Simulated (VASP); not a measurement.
The system is CuF2.

```
Cu F
1.0
    -1.46835    2.54325    4.73749
     2.93669    0.00000    4.73749
     1.46835    2.54325    0.00000
Cu F
2 4
Direct
  0.00000 0.00000 0.00000
  0.50000 0.50000 0.50000
  0.29267 0.95933 0.37400
  0.79267 0.45933 0.87400
  0.20733 0.54067 0.12600
  0.70733 0.04067 0.62600
```

The cell comes from a database or a generator and needn't be the stable form of this composition.

Base run:

* Program: VASP 6.6.1
* Functional: PBEsol
* Potentials or basis: VASP PAW PBE potentials, release 64 (Cu, F)
* Cutoff: 520 eV
* k mesh: 7 × 7 × 7
* Occupations: gaussian, width 0.05 eV
* Spin: collinear spin, antiferromagnetic start
* Starting moments: [0.6, -0.6, 0.0, 0.0, 0.0, 0.0] μB
* Hubbard terms: Cu d U = 4 eV

Its results: band gap on the k mesh 1.27 eV; pressure -6.1 GPa; net moment 0.00 μB per cell; site moments Cu +0.79, -0.79; F -0.03, +0.03 μB; largest force 1.673 eV/Å.

Question: The run is repeated on the same cell with these changes: hubbard terms from Cu d U = 4 eV to Cu d U = 5 eV; further incar settings from ALGO = Fast; EDIFF = 1e-07 to ALGO = Fast; EDIFF = 1e-06; NBANDS = 38. What comes out?

Answer: Band gap on the k mesh 1.76 eV; pressure -6.7 GPa; net moment 0.00 μB per cell; site moments Cu +0.81, -0.81; F -0.03, +0.03 μB; largest force 1.726 eV/Å.

Caveats: the PAW data sets were made with another functional, which shifts forces and pressure a little; an odd mesh through Γ misses points on the zone boundary, where band edges often lie.

Not every run made on this cell is shown here.

Timing: of two timed runs behind this (PBEsol+U single point; inputs of 6 atoms), the shorter needed 6.9 min of wall time and the longer 7 min, on one MPI rank of AMD EPYC 9R45 (Zen 5). Launch command: `mpirun -np 1 vasp_std > vasp.out`. The hosts were shared with other jobs.
